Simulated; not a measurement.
A relaxed cell of B3Rh is given with its symmetry left out. The cell was found from a structure generator's guess, not taken from experiment.

Theory: DFT PBE, scalar-relativistic, plane waves, PAW. Cutoff 420 eV, Γ-centred mesh, Gaussian smearing, no spin polarisation.

```xyz
4
Lattice="2.9077 0.0000 0.0000 -1.4538 2.5181 0.0000 0.0000 0.0000 4.5974" Properties=species:S:1:pos:R:3 pbc="T T T"
B     1.4538    0.8394    0.0000
B     0.0000    1.6787    3.8030
B     0.0000    1.6787    0.7944
Rh    1.4538    0.8394    2.2987
```

The zero of energy is the elements' standard structures at the same level; no fitted shifts are applied.

(1) Find its symmetry and describe it.

(2) How far does it lie from the elements in energy?

(3) Is it a metal?

Results:

(1) P-6m2 (No. 187). Conventional cell: a = 2.908 Å, c = 4.597 Å. B on a site of symmetry -6m2 is surrounded by 6 B at 1.86 Å and 2 Rh at 2.30 Å; B on a site of symmetry 3m is surrounded by 1 B at 1.59 Å, 3 B at 1.86 Å and 3 Rh at 2.25 Å; Rh has 8 B at 2.25–2.30 Å.

(2) −0.11 eV/atom. It lies below the elements, which doesn't yet make it stable against other compounds or structures.

(3) Yes, bands cross the Fermi level on the 18×18×10 mesh.

The last run used an 18×18×10 mesh (in the run's order of axes) for its 4-atom cell and Gaussian smearing of 0.10 eV. Symmetry constrained the relaxation, so the result can be a saddle point.

Wall time of the runs with 4 atoms in the input, where recorded: PBE single point (2 runs), 1.5 to 4.9 s each; PBE cell relaxation, 24 s. They ran on one thread of Arm Neoverse V2. Launch command: `dft run input.yaml --threads 1 --pin off --max-ram 3072MiB --backend cpu --events-out ev --progress --plain --runs-dir out`. The times give a sense of scale, and aren't a controlled comparison. The hosts were shared, and the program was a development build.
